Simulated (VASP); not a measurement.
Here is a VASP 6.6.1 calculation.

Contents of POSCAR:

```
BaO
1.0
    0.0000000000      2.9627201889      2.9627201889
    2.9627201889      0.0000000000      2.9627201889
    2.9627201889      2.9627201889      0.0000000000
Ba O
1 1
Direct
    0.0000000000      0.0000000000      0.0000000000
    0.2500000000      0.2500000000      0.2500000000
```

Contents of INCAR.step1:

```
SYSTEM = BaO
ALGO = Normal ; EDIFF = 1E-5
ENCUT = 520 ; GGA = PE
ISIF = 2 ; ISMEAR = 0
LASPH = .True. ; LCHARG = .False.
LREAL = .False. ; LWAVE = .True.
NBANDS = 15 ; NELM = 100
PREC = Accurate ; SIGMA = 0.01
```

Contents of INCAR.step2:

```
SYSTEM = BaO
ALGO = Normal ; EDIFF = 1E-7
ENCUT = 520 ; GGA = PE
HFSCREEN = 0.2079 ; ISIF = 2
ISMEAR = 0 ; ISTART = 1
LASPH = .True. ; LCHARG = .False.
LHFCALC = .True. ; LREAL = .False.
LWAVE = .False. ; NBANDS = 15
NELM = 100 ; PREC = Accurate
PRECFOCK = Normal ; SIGMA = 0.01
```

Contents of KPOINTS:

```
k-points
0
Gamma
  4 4 4
  0 0 0
```

Potentials or basis: VASP PAW PBE potentials, release 64 (Ba_sv, O).

Run with:

```console
$ cat potpaw_PBE.64/Ba_sv/POTCAR potpaw_PBE.64/O/POTCAR > POTCAR
$ cp INCAR.step1 INCAR
$ mpirun -np 1 vasp_std > vasp.out
$ cp INCAR.step2 INCAR
$ mpirun -np 1 vasp_std > vasp.out
```

(1) Predict the band gap on the k mesh.

(2) What does it give for the pressure?

Answers

(1) 3.56 eV, indirect (least direct gap 4.85 eV).

(2) 1.1 GPa.

Caveat: the k mesh is coarse (spacing up to 0.46 Å⁻¹), so the values aren't converged, least of all with exact exchange; the PAW data sets were made with another functional, which shifts forces and pressure a little; spin-orbit coupling is left out, which moves the levels of the heavy elements.

The HSE06 single point behind this (2 atoms in its input) took 6.2 min on one MPI rank of Intel Xeon Platinum 8559C (Emerald Rapids). The host was shared, so the time is rough.
